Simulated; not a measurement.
Guessed and relaxed cells of BaZr2O3

The guess for BaZr2O3 was proposed by analogy with related compounds (P-3m1, No. 164). Its size is a guess.

start.cif

```cif
data_structure
_symmetry_space_group_name_H-M 'P 1'
_symmetry_Int_Tables_number 1
_cell_length_a 3.4500
_cell_length_b 3.4500
_cell_length_c 9.1000
_cell_angle_alpha 90.000
_cell_angle_beta 90.000
_cell_angle_gamma 120.000
_cell_volume 93.80
loop_
_atom_site_label
_atom_site_type_symbol
_atom_site_fract_x
_atom_site_fract_y
_atom_site_fract_z
_atom_site_occupancy
Ba1 Ba 0.00000 0.00000 0.00000 1
Zr1 Zr 0.33333 0.66667 0.36000 1
Zr2 Zr 0.66667 0.33333 0.64000 1
O1 O 0.00000 0.00000 0.50000 1
O2 O 0.66667 0.33333 0.16500 1
O3 O 0.33333 0.66667 0.83500 1
```

Level of theory: DFT PBE, scalar-relativistic, plane waves, PAW. Cutoff 420 eV, Gaussian smearing, Γ-centred meshes. Cell and atoms relax first on a coarse mesh, the cell is then made exact in the group found at 0.06 to 0.08 Å, and last on a converged mesh; the steps can't lower the symmetry of their start. No spin polarisation.

end.cif

```cif
data_structure
_symmetry_space_group_name_H-M 'P 1'
_symmetry_Int_Tables_number 1
_cell_length_a 3.3859
_cell_length_b 3.3859
_cell_length_c 8.7048
_cell_angle_alpha 90.000
_cell_angle_beta 90.000
_cell_angle_gamma 120.000
_cell_volume 86.42
loop_
_atom_site_label
_atom_site_type_symbol
_atom_site_fract_x
_atom_site_fract_y
_atom_site_fract_z
_atom_site_occupancy
Ba1 Ba 0.00000 0.00000 0.00000 1
Zr1 Zr 0.33333 0.66667 0.35977 1
Zr2 Zr 0.66667 0.33333 0.64023 1
O1 O 0.00000 0.00000 0.50000 1
O2 O 0.66667 0.33333 0.22676 1
O3 O 0.33333 0.66667 0.77324 1
```

The symmetry stays P-3m1 (No. 164). The volume per atom shrinks by 7.9 %, from 15.6 to 14.4 Å³. The shortest distance goes from 2.36 Å (Zr–O) to 2.27 Å (Zr–O).

For BaZr2O3, the volume per atom is 14.40 Å³. The density is 7.07 g/cm³, the formation energy is −2.36 eV/atom and the gap on the 12×12×4 mesh of the 6-atom cell is 0 eV (a metal).

The zero of energy is the elements' standard structures at the same level (O₂ as a molecule); no fitted shifts are applied.

The last run used Gaussian smearing of 0.10 eV. A structure relaxed within its symmetry needn't be a true minimum. Another cell of the same search, in Cmcm, lies 128 meV/atom lower, so this cell isn't the stable form at this level.

Wall-clock times, where recorded: PBE single point (6 atoms), 11 s on one thread; PBE cell relaxation (3 runs, 6 to 12 atoms), 13 to 88 s each on 1 to 4 threads. They ran on Arm Neoverse V2. Launch command of the longest: `dft run input.yaml --threads 1 --pin off --max-ram 2560MiB --backend cpu --events-out ev --progress --plain --runs-dir out`. This isn't a like-for-like benchmark. The hosts were shared, and the program was a development build.
